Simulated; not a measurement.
# Notes on Bi2Pt

```xyz
6
Lattice="0.0000 0.0000 5.7540 3.5269 -3.5269 2.8770 3.5269 3.5269 -2.8770" Properties=species:S:1:pos:R:3 pbc="T T T"
Pt    0.0000    0.0000    1.4385
Pt    0.0000    0.0000    4.3155
Bi    4.6611    1.1342    2.8770
Bi    2.3926    1.1342    0.0000
Bi    2.3926   -1.1342    2.8770
Bi    4.6611   -1.1342    5.7540
```

The numbers come from plane-wave PAW DFT: PBE, no spin polarisation, 420 eV, 6×6×6 Γ-centred k points, cold occupations (width 0.0174 eV). Nothing was relaxed.

- Stress: The pressure is 4.8 GPa (compression positive), so with the atoms held at these fractions the cell would first expand.
- Charges: Bader charges in e: Bi +0.39, Pt -0.78. In the mean Bi gives up most and Pt takes most.
- Contacts: Pt–Pt at 2.88 Å: least valence density 0.33 e/Å³ and ELF 0.31 there. Pt–Bi at 3.01 Å: least valence density 0.27 e/Å³ and ELF 0.29 there. Bi–Bi at 3.21 Å: least valence density 0.23 e/Å³ and ELF 0.41 there. Both are smooth PAW fields, read partly inside the augmentation spheres.
- At the Fermi level: It is a metal, with about 2.7 states/eV a cell as the mean within 0.25 eV of the Fermi level, mostly Bi p (61 %) and Pt d (24 %).

Origin: a known structure type with other elements, at an estimated volume, so it need not be a known compound.

The run behind this (6 atoms in its input) took 67 s on one thread (processor not recorded). The program was a development build.
